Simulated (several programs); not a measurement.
# CaBr2 (2H monolayer) from semi-empirical methods to plane-wave DFT

CaBr2 (2H monolayer), relaxed with r2SCAN in the unnamed code, was computed with several methods. In-plane lattice: a = 4.077 Å, b = 4.077 Å, γ = 120.0°; thickness between the outer nuclei 3.50 Å. Ca is surrounded by 6 Br at 2.93 Å; Br is surrounded by 3 Ca at 2.93 Å. The structure was generated, not taken from experiment, and needn't be the ground state; spin polarisation is off.

```
CELL_PARAMETERS angstrom
4.07719 0.00000 0.00000
-2.03860 3.53095 0.00000
0.00000 0.00000 31.18656
ATOMIC_POSITIONS crystal
Ca 0.33333 0.66667 0.28859
Br 0.66667 0.33333 0.34474
Br 0.66667 0.33333 0.23243
```
Two periodic directions, a and b.

Gaps and times are for a single point on this cell. Times are rough, from shared hosts (AMD EPYC 7R13 Processor; Arm Neoverse V1; NVIDIA H100 80GB HBM3). Each method has its own mesh and cell size. PM6 (MOPAC), PM7 (MOPAC), GFN1-xTB (tblite), GFN2-xTB (tblite) treat a cluster of cells at its zone centre, which samples few k points: where these miss a band edge, the gap comes out too large for that reason alone. Gaps from k meshes are read at a limited set of points (mesh, symmetry points, PBE's band edges), so each method's own least gap may be somewhat smaller. xTB and the PM methods were fitted mostly to molecules, and can miss a solid's gap by electronvolts. Minimal bases can be far off for gaps. Times of the plane-wave ladder aren't listed, since it ran on unlike processors and cards. GLLB-SC's gap includes the derivative discontinuity. d marks a direct gap, i an indirect one (no mark: not told apart), a dash a value that wasn't computed or didn't pass its checks.

```json
{"method": "PM6 (MOPAC)", "kind": "semi-empirical", "gap (eV)": "8.13", "atoms computed": "cluster", "processor time": "–"}
{"method": "PM7 (MOPAC)", "kind": "semi-empirical", "gap (eV)": "7.57", "atoms computed": "cluster", "processor time": "–"}
{"method": "GFN1-xTB (tblite)", "kind": "tight binding", "gap (eV)": "3.43", "atoms computed": "cluster", "processor time": "–"}
{"method": "GFN2-xTB (tblite)", "kind": "tight binding", "gap (eV)": "6.30", "atoms computed": "cluster", "processor time": "–"}
{"method": "light PBE (260 eV and a coarse mesh)", "kind": "light plane-wave", "gap (eV)": "4.25 d", "atoms computed": "3", "processor time": "4.3 s"}
{"method": "PBE/single zeta (GPAW)", "kind": "small basis", "gap (eV)": "4.07 i", "atoms computed": "3", "processor time": "–"}
{"method": "LDA", "kind": "semilocal", "gap (eV)": "4.03 d", "atoms computed": "3", "processor time": "–"}
{"method": "LC-ωPBE", "kind": "hybrid", "gap (eV)": "10.66 i", "atoms computed": "3", "processor time": "–"}
{"method": "PBE", "kind": "semilocal", "gap (eV)": "4.23 d", "atoms computed": "3", "processor time": "–"}
{"method": "PBE+SOC", "kind": "semilocal", "gap (eV)": "4.12 i", "atoms computed": "3", "processor time": "–"}
{"method": "r2SCANh", "kind": "hybrid", "gap (eV)": "5.40 d", "atoms computed": "3", "processor time": "–"}
{"method": "r2SCAN", "kind": "semilocal", "gap (eV)": "4.68 d", "atoms computed": "3", "processor time": "–"}
{"method": "HSE06", "kind": "hybrid", "gap (eV)": "5.47 d", "atoms computed": "3", "processor time": "–"}
{"method": "PBE0", "kind": "hybrid", "gap (eV)": "6.20 d", "atoms computed": "3", "processor time": "–"}
{"method": "HSE06+SOC", "kind": "hybrid", "gap (eV)": "5.34 i", "atoms computed": "3", "processor time": "–"}
{"method": "GLLB-SC (GPAW)", "kind": "model potential", "gap (eV)": "7.72", "atoms computed": "3", "processor time": "–"}
```

Against HSE06 (5.47 eV) and with closed or daggered gaps left aside, the nearest gap at the points sampled is that of r2SCANh (-0.07 eV) and the farthest that of LC-ωPBE (+5.19 eV). HSE06 is only a yardstick of convenience: for gaps this wide it usually falls short of measured ones, so a larger value can be the better one.

Only the rows marked +SOC include spin-orbit coupling.
